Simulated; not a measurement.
Method: DFT PBE, scalar-relativistic, plane waves, PAW. Settings: cutoff 420 eV, Γ-centred meshes spaced at most about 0.3 Å⁻¹, and about 0.25 Å⁻¹ or finer for metals (2π included), Gaussian smearing. No spin polarisation.

These are static total energies at zero pressure.

Compare these two cells of GeCl5, each relaxed at this level.

A.

```xyz
6
Lattice="4.6088 0.0000 0.0000 -2.3044 3.9913 0.0000 0.0000 0.0000 10.6009" Properties=species:S:1:pos:R:3 pbc="T T T"
Ge    0.0000    0.0000    0.0000
Cl    0.0000    0.0000    5.3004
Cl    0.0000    2.6609    5.3004
Cl    0.0000    0.0000    8.3552
Cl    0.0000    0.0000    2.2457
Cl    0.0000    2.6609    0.0000
```

B.

```xyz
12
Lattice="7.7827 0.0000 0.0000 -3.8914 6.7401 0.0000 0.0000 0.0000 8.6452" Properties=species:S:1:pos:R:3 pbc="T T T"
Ge    0.0000    4.4934    2.1613
Ge    3.8914    2.2467    6.4839
Cl    1.8917    5.5855    2.1613
Cl    0.0000    2.3091    2.1613
Cl   -1.8917    5.5855    2.1613
Cl    0.0000    4.4934    4.4753
Cl    0.0000    4.4934    8.4925
Cl    3.8914    4.4310    6.4839
Cl    5.7830    1.1545    6.4839
Cl    1.9997    1.1545    6.4839
Cl    3.8914    2.2467    4.1699
Cl    3.8914    2.2467    0.1527
```

Question: Which form is favoured at zero pressure, and by what margin per atom?

Answer: B is lower, by 0.36 eV/atom. A has space group P-6m2 (No. 187), 32.5 Å³/atom and no gap on its mesh; B has space group P6_3/mmc (No. 194), 37.8 Å³/atom and no gap. Counting Cl atoms around Ge (those within 1.25 times the shortest such distance or 1.15 times the sum of covalent radii, 1.27 where that leaves under three; a plus sign parts nearer from farther groups), A has Ge 2+3 and B has Ge 5. In A, Ge has 2 Cl at 2.25 Å and 3 Cl at 2.66 Å; Cl on a site of symmetry -6m2 is surrounded by 3 Cl at 2.66 Å and 2 Cl at 3.05 Å; Cl on a second site of symmetry -6m2 is surrounded by 3 Cl at 2.66 Å; 2 more sites not described. In B, Ge is surrounded by 5 Cl at 2.18–2.31 Å; Cl on a site of symmetry mm2 is surrounded by 1 Ge at 2.18 Å; Cl on a site of symmetry 3m has 1 Ge at 2.31 Å. Both come from invented guesses. The lowest form computed isn't among them: it has space group P-3m1 (No. 164), 48.4 Å³/atom and lies 271 meV/atom below the best shown.

No dispersion correction is applied, so the spacing and binding between layers, chains or molecules are poorly described (P-6m2, P6_3/mmc), and this can change margins and order among such cells. In P-6m2 an odd number of electrons in the primitive cell allows no gap without spin; a larger cell or a magnetic state could open one. A magnetic state wasn't ruled out in cells without spin, among them P-6m2. Cells relaxed within their symmetry can be saddle points. Some types were kept out of the candidates beforehand, so the set may lack a known form.
